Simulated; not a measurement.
# Yb3SnO, a slab in vacuum

```
Sn O Yb
1.0
     5.12365    0.00000    0.00000
    -0.40747   -4.87120    0.00000
     0.00000    0.00000   17.45215
Sn O Yb
1 1 3
Direct
  0.02888 0.99879 0.22778
  0.55771 0.50607 0.05674
  0.50634 0.48640 0.21749
  0.50819 0.01064 0.08189
  0.03645 0.53762 0.07194
```

Method: PBE, no spin polarisation; PAW, plane waves to 420 eV, 4×4×1 Γ-centred mesh, fermi-dirac occupations (width 0.1 eV), atoms fixed.

(1) Is there a gap?

(2) Where is the largest force?

(3) What do density and ELF say about some of the short contacts?

(4) Give the Bader charges.

Origin: a slab in vacuum, so it need not be a known compound. Caveats: the exchange-correlation potential is rough where the density is thin; no spin polarisation, so a magnetic state may lie lower; the k mesh is coarse if the cell is a metal; stress is the mean over slab and vacuum; f levels without a U or exact exchange are poorly placed.

Results:

(1) It is a metal, with about 4.1 states/eV a cell as the mean within 0.25 eV of the Fermi level, mostly Yb d (44 %), Sn p (25 %) and Yb f (16 %).

(2) The largest is on Sn1: 1.38 eV/Å, components (-0.02, 0.10, -1.38). It makes 90° with the line to a nearest neighbour, Yb3 at 3.28 Å.

(3) O–Yb at 2.45 Å: least valence density 0.29 e/Å³ and ELF 0.11 there. Sn–Yb at 3.27 Å: least valence density 0.16 e/Å³ and ELF 0.22 there. Yb–Yb at 3.32 Å: least valence density 0.09 e/Å³ and ELF 0.06 there. These are pseudo-fields; inside the PAW spheres they differ from the all-electron ones.

(4) Bader charges in e: Yb +0.99 to +1.16, Sn -1.65, O -1.50. In the mean Yb gives up most and Sn takes most.

Timing: the run behind this (5 atoms in its input) took 72 s on 2 threads (processor not recorded). The program was a development build.
